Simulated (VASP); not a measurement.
Here is a VASP 6.6.1 calculation.

INCAR

```
SYSTEM = SiGe
  ALGO = Fast
  EDIFF = 1E-6
  ENCUT = 520
  GGA = PE
  ISIF = 2
  ISMEAR = -1
  ISYM = 0
  LASPH = .TRUE.
  LCHARG = .TRUE.
  LELF = .TRUE.
  LREAL = .FALSE.
  LVHAR = .TRUE.
  LWAVE = .FALSE.
  NBANDS = 26
  NELM = 100
  PREC = Accurate
  SIGMA = 0.02
```

The input KPOINTS:

```
k-points
0
G
  6 6 4
  0 0 0
```

Contents of POSCAR:

```
SiGe
1.0
    3.6862437509      0.0000000000      0.0000000000
   -1.8431218755      3.1923807328      0.0000000000
    0.0000000000      0.0000000000      6.1306785931
Ge Si
2 2
Direct
    0.0000000000      0.0000000000      0.0000000000
    0.0000000000      0.0000000000      0.5000000000
    0.3333333333      0.6666666667      0.2500000000
    0.6666666667      0.3333333333      0.7500000000
```

Potentials or basis: VASP PAW PBE potentials, release 64 (Ge_d, Si).

Run with:

```console
$ cat potpaw_PBE.64/Ge_d/POTCAR potpaw_PBE.64/Si/POTCAR > POTCAR
$ mpirun -np 1 vasp_std > vasp.out
```

(1) Estimate the pressure.

(2) What does it give for the band gap on the k mesh?

Answers

(1) 1.5 GPa.

(2) none (metal or under the smearing width).

Timing: the PBE single point behind this (4 atoms in its input) took 58 s on one MPI rank of Intel Xeon 6975P-C (Granite Rapids). The host was shared, so the time is rough.
